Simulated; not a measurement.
**Si2N2O, a known structure type with other elements, at an estimated volume**

```yaml
crystal:
  lattice:
    - [4.53198, 2.79682, 0.00000]
    - [4.53198, -2.79682, 0.00000]
    - [0.00000, 0.00000, -4.96809]
  atoms:
    - { symbol: Si, position: [0.31900, 0.02900, 0.64300] }
    - { symbol: Si, position: [0.68100, 0.97100, 0.14300] }
    - { symbol: Si, position: [0.97100, 0.68100, 0.64300] }
    - { symbol: Si, position: [0.02900, 0.31900, 0.14300] }
    - { symbol: N, position: [0.34000, 0.05600, 0.29900] }
    - { symbol: N, position: [0.66000, 0.94400, 0.79900] }
    - { symbol: N, position: [0.94400, 0.66000, 0.29900] }
    - { symbol: N, position: [0.05600, 0.34000, 0.79900] }
    - { symbol: O, position: [0.27200, 0.72800, 0.77000] }
    - { symbol: O, position: [0.72800, 0.27200, 0.27000] }
```

Single point with PBE, no spin polarisation. Cutoff 420 eV, PAW datasets, 6×6×5 Γ-centred k mesh, fermi-dirac filling (width 0.1 eV).

**Question.** Which atom feels the largest force, and which way?

**Answer.** The largest is on O9 (and as large on other atoms): 4.01 eV/Å, components (0.00, -3.00, 2.65). It makes 59° with the line to a nearest neighbour, Si1 at 1.84 Å.

**Question.** Metal or insulator? Give the gap.

**Answer.** The gap is 4.15 eV, indirect (the least direct gap found is 4.45 eV). A semilocal functional usually gives too small a gap.

**Question.** Which element gives electrons and which takes them?

**Answer.** Bader charges in e: Si +3.04, N -2.28, O -1.54. In the mean Si gives up most and N takes most.

**Question.** What does the stress say?

**Answer.** The pressure is -18.5 GPa (compression positive), so with the atoms held at these fractions the cell would first shrink; the forces are large, so a full relaxation may end otherwise. The principal stresses -23.5, -19.3, -12.6 GPa differ, so its shape would change too.

**Question.** Is it stable against the elements?

**Answer.** -1.36 eV an atom against the elements' usual phases (free molecules for gases, crystals otherwise, with no correction for O₂ or N₂), so it is bound against them; other compounds may still compete. Relaxing would lower it.

**Question.** Which orbitals make up the band edges?

**Answer.** Within 0.7 eV of the edges, the states project mainly on N p (63 %) and O p (30 %) below the gap and on Si s (45 %) and N s (24 %) above it.

Origin: a known structure type with other elements, at an estimated volume, so it need not be a known compound. Caveats: atoms or cell far from equilibrium.

Cost: the run behind this (10 atoms in its input) took 2.3 min on one thread (processor not recorded). The program was a development build.
